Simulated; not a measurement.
Theory: DFT PBE, scalar-relativistic, plane waves, PAW. All cells share a 420 eV cutoff and Γ-centred k meshes spaced at most about 0.3 Å⁻¹ (about 0.25 or finer for metals, 2π included). No spin polarisation.

All energies are static (0 K, no zero-point motion).

**Question.** Which of these relaxed structures of AlAs₃ is the lowest in energy?
A. Space group Pm-3m (No. 221), cubic, a = 4.884 Å. Al has 6 As at 2.44 Å; around As lie 2 Al at 2.44 Å.
B. Space group Pm-3n (No. 223), cubic, a = 5.323 Å. Al is surrounded by 12 As at 2.98 Å; As is surrounded by 2 As at 2.66 Å, 4 Al at 2.98 Å and 8 As at 3.26 Å.
C. Space group R-3c (No. 167), trigonal, a = 5.251 Å, c = 21.950 Å. Al is surrounded by 6 As at 2.65 Å; As has 2 As at 2.51 Å and 2 Al at 2.65 Å.

**Answer.** C. The next of these, B, lies 230 meV/atom higher. Forms: C R-3c; B A15 type, Pm-3n; A ReO3 type, Pm-3m. Counting As atoms around Al (those within 1.25 times the shortest such distance or 1.15 times the sum of covalent radii, 1.27 where that leaves under three; the shortest distance is added where it exceeds 1.18 times the sum of covalent radii): C has Al 6; B has Al 12 from 3.0 Å; A has Al 6. C holds As–As units of three or more atoms (shortest 2.51 Å) (bonds between like non-metal atoms; other contacts aren't counted). All come from invented guesses. Shaken at random and relaxed again, B falls into a cell with space group Aem2 (No. 39), 0.48 eV/atom lower and the lowest form computed, so it is a saddle point or a shallow minimum. Even the lowest of the cells shown lies +0.17 eV/atom against the elements.

Cells without such a test can be saddle points. Some structure types and database cells were kept out of the candidates from the start, so a known form may be missing.
